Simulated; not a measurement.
**4 guesses for LiTbBr3 and where they end**

These are results of an electronic-structure code, DFT PBE, scalar-relativistic, plane waves, PAW, and for the lanthanide a 4f-in-core norm-conserving potential, not measurements. All cells share a 690 eV cutoff and Γ-centred k meshes spaced at most about 0.3 Å⁻¹ (about 0.25 or finer for metals, 2π included). No spin polarisation in the final relaxations.

Each guess was relaxed in cell and atoms at zero pressure, within the symmetry of its start. Temperature and zero-point effects are left out. Coordination counts Br atoms around Li and Tb (those within 1.25 times the shortest such distance or 1.15 times the sum of covalent radii, 1.27 where that leaves under three; the shortest distance is added where it exceeds 1.18 times the sum of covalent radii).

| guess | made from | start group | V start (Å³/atom) | end group | V end (Å³/atom) | coordination at the end | gap on mesh (eV) | E over the lowest end (meV/atom) |
| --- | --- | --- | --- | --- | --- | --- | --- | --- |
| 1 | random cell | P6/mmm | 32.8 | ? | ? | ? | ? | ? |
| 2 | KCrCl3 type | P4mm | 25.8 | P4mm | 28.7 | Li 6, Tb 4 | 0 | 0 |
| 3 | random cell | P6/mmm | 28.2 | P6/mmm | 37.8 | Li 6 from 3.2 Å, Tb 12 from 4.2 Å | 0 | 1447 |
| 4 | Na3ClO type | Pm-3m | 25.7 | Pm-3m (cubic perovskite) | 24.6 | Li 6, Tb 12 | 0 | 174 |

Guess 1 as it starts:

```xyz
5
Lattice="5.3404 0.0000 0.0000 -2.6702 4.6250 0.0000 0.0000 0.0000 6.6430" Properties=species:S:1:pos:R:3 pbc="T T T"
Li    0.0000    0.0000    3.3215
Tb    0.0000    0.0000    0.0000
Br    2.6702    0.0000    0.0000
Br   -1.3351    2.3125    0.0000
Br    1.3351    2.3125    0.0000
```

Question: Fill in the missing row: what does this guess relax into, and where does it rank?

Answer: It ends in space group P6/mmm (No. 191), with a = 6.273 Å, c = 6.559 Å, 44.7 Å³/atom and no gap. It lies 0.81 eV/atom over the lowest end, above guess 4 and below guess 3. Counting Br atoms around Li and Tb, this end has Li 12 from 4.5 Å, Tb 6 and the lowest (guess 2) has Li 6, Tb 4.

Space group P6/mmm (No. 191). a = 6.273 Å, b = 6.273 Å, c = 6.559 Å, α = 90.00°, β = 90.00°, γ = 120.00°
| atom | site | symmetry | x | y | z |
| --- | --- | --- | --- | --- | --- |
| Li | 1b | 6/mmm | 0.0000 | 0.0000 | 0.5000 |
| Tb | 1a | 6/mmm | 0.0000 | 0.0000 | 0.0000 |
| Br | 3f | mmm | 0.5000 | 0.0000 | 0.0000 |

The zero of energy is the elements' standard structures at the same level; no fitted shifts are applied. The references include crystalline Br.

Question: Is the lowest end bound against the elements?

Answer: Yes: its formation energy is −1.25 eV/atom. Whether it is stable depends on the other phases of the system, which aren't compared here.

In P4mm, Pm-3m, P6/mmm at 44.7 Å³/atom, P6/mmm at 37.8 Å³/atom an odd number of valence electrons (the lanthanide is held trivalent, its 4f shell in the core) allows no gap without spin; another valence of the lanthanide, a larger cell or a magnetic state could open one. A magnetic state wasn't ruled out in cells without spin, among them Pm-3m, P6/mmm at 44.7 Å³/atom, P6/mmm at 37.8 Å³/atom. The reference form of Br is held partly by dispersion forces, which this level lacks. Cells relaxed within their symmetry can be saddle points. A lower structure may well exist outside this small set. Some types were kept out of the candidates beforehand, so the set may lack a known form.

The lanthanide is trivalent by construction, without f bands, f moments or other valences. The reference runs of the other elements, and any phases without the lanthanide, used 420 eV, which shifts energies against them by under 10 meV/atom. The lanthanide's reference is the lowest of its hcp, dhcp and fcc cells.

Timing: 4 of the runs behind this (PBE cell relaxation; inputs of 5 atoms) took 2.7 to 3.7 min of wall time each, on one thread of Intel Xeon at 2.5 GHz (Skylake/Cascade Lake). Launch command: `dft run input.yaml --threads 1 --pin off --max-ram 2560MiB --backend cpu --events-out ev --progress --plain --runs-dir out`. The hosts were shared with other jobs. The program was a development build.
